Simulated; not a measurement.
# SnGe2Te3: what a guessed cell relaxes into, part 2 of 2

The task: take a trial cell of SnGe2Te3 to zero force and stress.

DFT PBE, scalar-relativistic, plane waves, PAW. Earlier steps stand in the parts before.

**4. Final relaxation**

The end of the coarse run is made exact in the group found at a tolerance of 0.06 Å and reduced to its primitive cell.

input.yaml

```yaml
crystal:
  lattice:
    - [4.3388428467, 0.0, 0.0]
    - [-2.1694214233, 3.7575481283, 0.0]
    - [0.0, 0.0, 10.7175446939]
  atoms:
    - { symbol: Sn, position: [0.0, 0.0, 0.0] }
    - { symbol: Ge, position: [0.3333333333, 0.6666666667, 0.658120313] }
    - { symbol: Ge, position: [0.6666666667, 0.3333333333, 0.341879687] }
    - { symbol: Te, position: [0.0, 0.0, 0.5] }
    - { symbol: Te, position: [0.3333333333, 0.6666666667, 0.1837137166] }
    - { symbol: Te, position: [0.6666666667, 0.3333333333, 0.8162862834] }
basis:
  ecutwfc: 420
kpoints:
  mp_grid: { grid: [12, 12, 4] }
hamiltonian:
  xc: pbe
scf:
  occupations: { method: gaussian, width: 0.01 }
output:
  forces: true
  stress: true
  eigenvalues: true
relax:
  adjacent_minimum: "off"
  f_tol: 0.01
  max_steps: 80
  cell: { stress_tol: 0.05 }
```

Started as:

```sh
> dft run input.yaml --threads 1 --pin off --max-ram 2560MiB --backend cpu --events-out ev --progress --plain --runs-dir out
```

The log of the run, cut to the lines that bear on the results:

```text
Warning: RAYON_NUM_THREADS=1 ignored (pool sized by the plan → 1); use --threads N
[...]
Pseudopotentials: kind: paw
Pseudopotential: Sn, paw, valence charge 14, recommended cutoff 420 eV (normal), Sn.paw
Pseudopotential: Ge, paw, valence charge 14, recommended cutoff 420 eV (normal), Ge.paw
Pseudopotential: Te, paw, valence charge 16, recommended cutoff 420 eV (normal), Te.paw
Functional definition: PBE
[...]
Crystal: 6 atoms, lattice volume = 174.733 Å³
Basis set: ecut = 420 eV, 3413 PW (Γ), exchange–correlation on 60×60×144 points (8 copies of the dense FFT grid, shifted against one another)
Bands: 54, of which v1, the nominal top of the filled ones, is band 45 counted from 1 (44 counted from 0)
Symmetry: 12 space group operations
Space group: P-3m1 (ITA 164), of the structure as read, at distance tolerance 5.6e-5 Å
k-points: 69 of 576
[...]
--- Relaxed structure (3 steps of the walk, 3 accepted, 1 SCFs on fresh bases) ---
  F+E_penalty+E_count = -35554.88333632 eV   max|allowed force component| = 2.127e-3 eV/Å   (the final SCF, on the basis selected at the relaxed cell)
  cell:  # Å, volume = 173.9501 Å³
    - [4.338178374756758, -2.8863194395867936e-11, -1.5943556468966227e-33]
    - [-2.1690891873533826, 3.7569726787020725, -1.1629594613221817e-32]
    - [-3.938279976546985e-33, -3.544451978892287e-32, 10.672823498191361]
  atoms:
    - { symbol: Sn, position: [-1.0207839434068878e-35, -8.008588141480974e-36, 2.0590230357872116e-84] }
    - { symbol: Ge, position: [0.3333333333333333, 0.6666666666666669, 0.6589787392274378] }
    - { symbol: Ge, position: [0.6666666666666667, 0.3333333333333334, 0.3410212607725623] }
    - { symbol: Te, position: [-9.44274553201398e-36, -6.940776389288626e-36, 0.5000000000000001] }
    - { symbol: Te, position: [0.3333333333333333, 0.6666666666666669, 0.18286733315014395] }
    - { symbol: Te, position: [0.6666666666666667, 0.3333333333333334, 0.8171326668498562] }
```

Wall time 5.7 min (1 thread of AMD EPYC (Zen 3), shared host); peak memory 0.77 GiB.

Relaxation path:

```
step  E - E(step 1) (eV/cell)  largest force component (eV/Å)  pressure (GPa)  volume (Å³)
   1                   0.0000                          0.0317           -0.21       174.73
   2                  -0.0010                          0.0315            0.08       173.67
   3                  -0.0014                          0.0022            0.00       173.95
   4                  -0.0013                          0.0021            0.00       173.95
```

Step 1 is the start. Step 4 repeats the geometry before it on a plane-wave basis chosen anew for that cell, so its energy need not be comparable with the rows above.

|  | before | after | change |
| --- | --- | --- | --- |
| a (Å) | 4.339 | 4.338 | 0.0 % |
| b (Å) | 4.339 | 4.338 | 0.0 % |
| c (Å) | 10.718 | 10.673 | -0.4 % |
| volume (Å³/atom) | 29.12 | 28.99 | -0.4 % |
| shortest distance (Å) | 3.024 | 3.020 | -0.1 % |
| space group (0.01 Å) | P-3m1 | P-3m1 | same |

Forces and stress were held to the start's 12 operations: a distortion of lower symmetry was not tested.

**5. Variant: ecutwfc 25.7 Ry**

input.yaml

```yaml
crystal:
  lattice:
    - [4.3381783748, 0.0, 0.0]
    - [-2.1690891874, 3.7569726787, 0.0]
    - [0.0, 0.0, 10.6728234982]
  atoms:
    - { symbol: Sn, position: [0.0, 0.0, 0.0] }
    - { symbol: Ge, position: [0.3333333333, 0.6666666667, 0.6589787392] }
    - { symbol: Ge, position: [0.6666666667, 0.3333333333, 0.3410212608] }
    - { symbol: Te, position: [0.0, 0.0, 0.5] }
    - { symbol: Te, position: [0.3333333333, 0.6666666667, 0.1828673332] }
    - { symbol: Te, position: [0.6666666667, 0.3333333333, 0.8171326668] }
basis:
  ecutwfc: "25.7 Ry"
kpoints:
  mp_grid: { grid: [12, 12, 4] }
hamiltonian:
  xc: pbe
scf:
  occupations: { method: gaussian, width: 0.01 }
output:
  forces: true
  eigenvalues: true
  stress: true
```

Started as:

```sh
> dft run input.yaml --threads 1 --pin off --max-ram 2560MiB --backend cpu --events-out ev --progress --plain --runs-dir out
```

The log of the run, cut to the lines that bear on the results:

```text
Warning: basis.ecutwfc = 349.6663132609458 eV is below the records' recommended 420 eV, and the density's cutoff is lower with it unless basis.ecutrho_ratio is high enough to keep the records' density cutoff: compare with a run at a higher cutoff
Warning: RAYON_NUM_THREADS=1 ignored (pool sized by the plan → 1); use --threads N
[...]
[... 5 set-up lines as earlier in the session ...]
[...]
Crystal: 6 atoms, lattice volume = 173.950 Å³
Basis set: ecut = 349.6663132609458 eV, 2589 PW (Γ), exchange–correlation on 54×54×144 points (8 copies of the dense FFT grid, shifted against one another)
Bands: 54, of which v1, the nominal top of the filled ones, is band 45 counted from 1 (44 counted from 0)
[... 2 set-up lines as earlier in the session ...]
k-points: 69 of 576
[...]
SCF iter   1: F=—  HF=-35554.861701 eV  |F-HF|=—  |Δ(HF+E_count)|=         —  Δρ=1.12e-3  dr2=3.63e-3  ethr=1.77e-3  ⟨swp⟩=6.8  Hψ=14366  notcnv=0
[...]
SCF iter   7: F=-35554.858368 eV  HF=-35554.858368 eV  |F-HF|=2.20e-8  |Δ(HF+E_count)|=   6.66e-8  Δρ=3.87e-6  dr2=2.69e-8  ethr=1.11e-10  ⟨swp⟩=8.0  Hψ=13774  notcnv=0
[...]
SCF converged after 7 iterations
Free energy (F): -35554.858368 eV
[...]
E sigma→0 (E₀):  -35554.858368 eV
Fermi energy:    9.310199 eV
[...]
--- Forces (eV/Å), atoms counted from 1 ---
  atom   1  Sn     0.00000000     0.00000000     0.00000000
  atom   2  Ge     0.00000000    -0.00000000     0.00006661
  atom   3  Ge     0.00000000     0.00000000    -0.00006661
  atom   4  Te     0.00000000     0.00000000     0.00000000
  atom   5  Te     0.00000000     0.00000000    -0.00088478
  atom   6  Te     0.00000000    -0.00000000     0.00088478
[...]
--- Stress (GPa, compression-positive) ---
       -0.011139       0.000000       0.000000
        0.000000      -0.011139       0.000000
        0.000000       0.000000       0.007378
  P = ⅓ Tr σ = -0.0050 GPa (-0.050 kbar)
--- Band table (eV; the first three rows and the last of 69) ---
[...]
```

Wall time 67 s (1 thread of AMD EPYC (Zen 3), shared host); peak memory 0.64 GiB.

```csv
run,ending,energy change,pressure (GPa),gap (eV),force (eV/Å),cycles,time
step 4,converged,0,0.0,0.27,0.00,-,5.7 min
variant,converged,+4.2 meV/atom,0.0,0.27,0.00,7,67 s
```

Changing the cutoff moves the energy by +4.2 meV/atom. The lower cutoff gives the higher energy: the smaller basis describes the state less well. The log warns that the cutoff is under what these potentials recommend, so the shift is basis error. These settings are too coarse to quote as the system's properties.

**6. What came out**

What follows sums up all 2 parts. Changes of volume or cell count from the first structure of part 1.

```
                              quantity                                                                        value
symmetry at the end (tolerance 0.02 Å)                                                  space group P-3m1 (No. 164)
                     conventional cell  a = 4.338 Å, b = 4.338 Å, c = 10.673 Å, α = 90.00°, β = 90.00°, γ = 120.00°
                                volume                                                                28.99 Å³/atom
     energy over the elements, grey Sn                                                                -0.14 eV/atom
                       gap on the mesh                                                                      0.27 eV
```

What this shows: The space group P-3m1 (No. 164) is kept, and the volume per atom grows by 2.1 % from the first guess. It lies below the elements, which doesn't yet make it stable: competing phases were not computed in this session. No finished test with a distortion of lower symmetry is shown, so the end may be a saddle point. Spin-orbit coupling is left out, which matters for the bands of Te.
